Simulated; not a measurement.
Ti3Cr: from a trial structure to a relaxed crystal

Theory: DFT PBE, scalar-relativistic, plane waves, PAW. Cutoff 420 eV, Γ-centred k mesh, Gaussian smearing, collinear spin, first started from parallel moments.

Ti3Cr was placed on the A15 structure type (Pm-3n, No. 223), with Cr in place of Si, Ti in place of Cr, at a guessed volume.

```yaml
crystal:
  lattice:
    - [4.85802, 0.00000, 0.00000]
    - [0.00000, 4.85802, 0.00000]
    - [0.00000, 0.00000, 4.85802]
  atoms:
    - { symbol: Ti, position: [0.00000, 0.50000, 0.25000] }
    - { symbol: Ti, position: [0.00000, 0.50000, 0.75000] }
    - { symbol: Ti, position: [0.25000, 0.00000, 0.50000] }
    - { symbol: Ti, position: [0.75000, 0.00000, 0.50000] }
    - { symbol: Ti, position: [0.50000, 0.75000, 0.00000] }
    - { symbol: Ti, position: [0.50000, 0.25000, 0.00000] }
    - { symbol: Cr, position: [0.00000, 0.00000, 0.00000] }
    - { symbol: Cr, position: [0.50000, 0.50000, 0.50000] }
```

Cell and atoms relax at zero pressure; the relaxation can't lower the symmetry of the start. After a coarse first stage the cell is made exact in the group found at 0.06 Å.

Formation energies are uncorrected and refer to the elements' standard structures at the same level.

Question: Which crystal results?

Answer: It keeps Pm-3n (No. 223). The result has the A15 structure. Conventional cell: a = 5.040 Å. Ti is coordinated by 2 Ti at 2.52 Å, 4 Cr at 2.82 Å and 8 Ti at 3.09 Å; around Cr lie 12 Ti at 2.82 Å.

```xyz
8
Lattice="5.0401 0.0000 0.0000 0.0000 5.0401 0.0000 0.0000 0.0000 5.0401" Properties=species:S:1:pos:R:3 pbc="T T T"
Ti    0.0000    2.5201    1.2600
Ti    0.0000    2.5201    3.7801
Ti    1.2600    0.0000    2.5201
Ti    3.7801    0.0000    2.5201
Ti    2.5201    3.7801    0.0000
Ti    2.5201    1.2600    0.0000
Cr    0.0000    0.0000    0.0000
Cr    2.5201    2.5201    2.5201
```

Question: What are its volume, energy, gap and moment?

Answer: The volume per atom is 16.00 Å³, the density is 5.07 g/cm³ and the energy over the elements is 0.19 eV/atom. The gap on the 8×8×8 mesh is 0 eV (a metal). The net moment per atom is 0.13 μB and the largest site moment is 1.86 μB.

The final run used a 8×8×8 mesh on its 8-atom cell and 0.10 eV smearing. The k mesh leaves about 4 meV/atom of noise in metals. A structure relaxed within its symmetry needn't be a true minimum.

Cost: 3 runs of about 5.3 core-minutes in all, on Arm Neoverse V1 (shared hosts).